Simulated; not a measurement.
# zincblende-structured ZrAs

Computed with an electronic-structure code (plane waves, PAW, 420 eV cutoff): PBE, scalar-relativistic, no spin polarisation, Γ-centred 10×10×10 mesh, 0.05 eV Gaussian smearing. The datasets are the program's generated set soft_2.

```
CELL_PARAMETERS angstrom
0.00000 3.02904 3.02904
3.02904 0.00000 3.02904
3.02904 3.02904 0.00000
ATOMIC_POSITIONS crystal
Zr 0.00000 0.00000 0.00000
As 0.25000 0.25000 0.25000
```

This is a trial structure; measured cells of the compound in the Crystallography Open Database are in space group P63/mmc.

The cell above was scaled in volume, its shape and atoms being fixed by the lattice's symmetry. Energies are counted from the cell above.

Cell and atoms are those of this level's equilibrium.

| V (Å³/atom) | ΔE (meV/atom) | P (GPa) |
| --- | --- | --- |
| 26.26 | 21.4 | 4.7 |
| 26.68 | 11.0 | 3.3 |
| 27.24 | 2.6 | 1.6 |
| 27.79 | 0.0 | 0.0 |
| 28.35 | 2.6 | -1.4 |
| 28.90 | 9.9 | -2.7 |
| 29.74 | ? | ? |
| 30.57 | 55.5 | -5.9 |

**Question.** Fill in the withheld row.

**Answer.** ΔE (meV/atom): 28.6, P (GPa): -4.4.

**Question.** What do the points give for the equilibrium volume, the bulk modulus and its pressure derivative (third-order Birch–Murnaghan)?

**Answer.** V0 = 27.78 Å³/atom, B0 = 75 GPa, B0′ = 4.1.

B0·V0 = 74.9 GPa × 27.78 Å³ = 12.98 eV/atom sets the scale: near the minimum ΔE ≈ ½ B0 V0 x², with x = V/V0 − 1, and a pressure of 0.7 GPa squeezes the volume by about 1 %. At the ends of the curve: x = −5.5 % predicts 19.4 meV/atom and the run gives 21.4; x = +10.0 % predicts 65.3 meV/atom and the run gives 55.5. Compression costs more and expansion less than the parabola says, since the crystal stiffens as it shrinks; B0′ measures that.

The cell is a metal with an odd number of electrons, and spin polarisation wasn't tried.

Timing: 8 of the runs behind this (PBE single point; inputs of 2 atoms) took 1.7 to 18 s of wall time each (median 2 s), on 2 threads of Arm Neoverse V2. Launch command: `dft run input.yaml --threads 2 --pin off --max-ram 2662MiB --backend cpu --events-out ev --progress --plain --runs-dir out`. The hosts were shared with other jobs. The program was a development build.
